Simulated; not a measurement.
**V$_{2}$MoS$_{6}$: computed properties**

Theory: DFT PBE, scalar-relativistic, plane waves, PAW.

Cutoff 420 eV; k points 12×12×2 on the computed 9-atom cell (Γ-centred); Gaussian smearing, width 0.10 eV; collinear spin from starting moments -0.8 -0.8 0.0 0.0 0.0 0.0 0.0 0.0 0.0 μB.

The structure is relaxed at this level of theory with its symmetry kept, and needn't be the ground state of this composition.

```cif
data_structure
_symmetry_space_group_name_H-M 'P-6m2'
_symmetry_Int_Tables_number 187
_cell_length_a 3.1826
_cell_length_b 3.1826
_cell_length_c 25.9354
_cell_angle_alpha 90.000
_cell_angle_beta 90.000
_cell_angle_gamma 120.000
_cell_volume 227.51
loop_
_atom_site_label
_atom_site_type_symbol
_atom_site_symmetry_multiplicity
_atom_site_Wyckoff_symbol
_atom_site_fract_x
_atom_site_fract_y
_atom_site_fract_z
_atom_site_occupancy
V1 V 2 h 0.33333 0.66667 0.73292 1
Mo1 Mo 1 e 0.66667 0.33333 0.00000 1
S1 S 2 h 0.33333 0.66667 0.06026 1
S2 S 2 i 0.66667 0.33333 0.79024 1
S3 S 2 i 0.66667 0.33333 0.32447 1
```

| Quantity | Value |
| --- | --- |
| Space group | P-6m2 (No. 187) |
| Volume per atom | 170.6 bohr³ |
| Formation energy from the elements' standard states (uncorrected) | -0.888 eV/atom |
| Kohn–Sham band gap | none (metal) |
| Density of states at the Fermi level | 1.0 states/eV per cell |
| Orbital (Löwdin) character within 0.5 eV of the Fermi level | V 3d 69 %, S 3p 17 %, Mo 4d 10 % |
| Bader charge by site (e) | V (2 in the cell) 1.43, Mo (1 in the cell) 1.24, S (2 in the cell) -0.62, S (2 in the cell) -0.72, S (2 in the cell) -0.71 |
| Total moment | -1.85 μB per cell |
| Moment by site (μB) | V1 -0.78, V2 -0.78 |

The cell holds layers, chains or molecules and no dispersion correction was added, so their binding is poorly described.

Only this magnetic start was tried.

The cell was found from a structure generator's guess, not taken from experiment. Löwdin shares on free-atom orbitals overweight diffuse shells.

Cost: of two of the runs behind this (inputs of 9 atoms), the shorter took 12 min of wall time and the longer 13 min, on one thread of Intel Xeon at 2.5 GHz (Skylake/Cascade Lake). Of these: PBE cell relaxation, 12 min. Launch command: `dft run input.yaml --threads 1 --pin off --max-ram 2560MiB --backend cpu --events-out ev --progress --plain --runs-dir out`. The hosts were shared with other jobs. The program was a development build.
